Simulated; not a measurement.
**Fe: forces and stress of a distorted cell**

Cell: Fe placed on the sites of the bcc lattice (two-atom cell) (one element), then sheared and rattled.

Full-potential LAPW; functional PBE; scalar relativity, no spin–orbit coupling, point nuclei. k-points 4×4×4 (shift 0.5, 0.5, 0.5 mesh steps), Fermi–Dirac smearing of 0.15 eV. The mesh is coarse, so the numbers hold for this sampling and aren't converged over the zone. For a metal, stress, forces and moments on so few k-points can be far from the converged ones. Spin-restricted. With Fe in the cell, a run with spin could end lower. Atoms are numbered as listed.

Extended XYZ with forces in eV/Å (pressure in GPa):

```xyz
2
Lattice="2.7206 -0.0181 0.0487 -0.0181 2.7417 0.0256 0.0487 0.0256 2.6891" Properties=species:S:1:pos:R:3:forces:R:3 pbc="T T T" pressure=18.44
Fe    1.7422    0.5788    2.4397   -0.7644   -0.3988    0.2534
Fe    2.9872    1.9039    3.8331    0.7644    0.3988   -0.2534
```

Stress (GPa; xx, yy, zz, yz, xz, xy; compression positive): 17.40, 21.63, 16.28, -3.72, -7.37, 4.27.

The same cell and mesh under PBE (spin-polarised): what changes? Collinear spin, started from moments of 4, 4 μB in the order of the atoms; one start, so the state needn't be the lowest.

Against PBE without spin, the pressure increases by 15.78 GPa to 34.22 GPa, and the forces move by 0.604 eV/Å (r.m.s. over the atoms). The free energy goes down by 278.2 meV an atom. The total moment is 3.74 μB. The absolute moment is 3.88 μB.

Forces (eV/Å): Fe1 (-1.329, -0.609, 0.299); Fe2 (1.329, 0.609, -0.299).
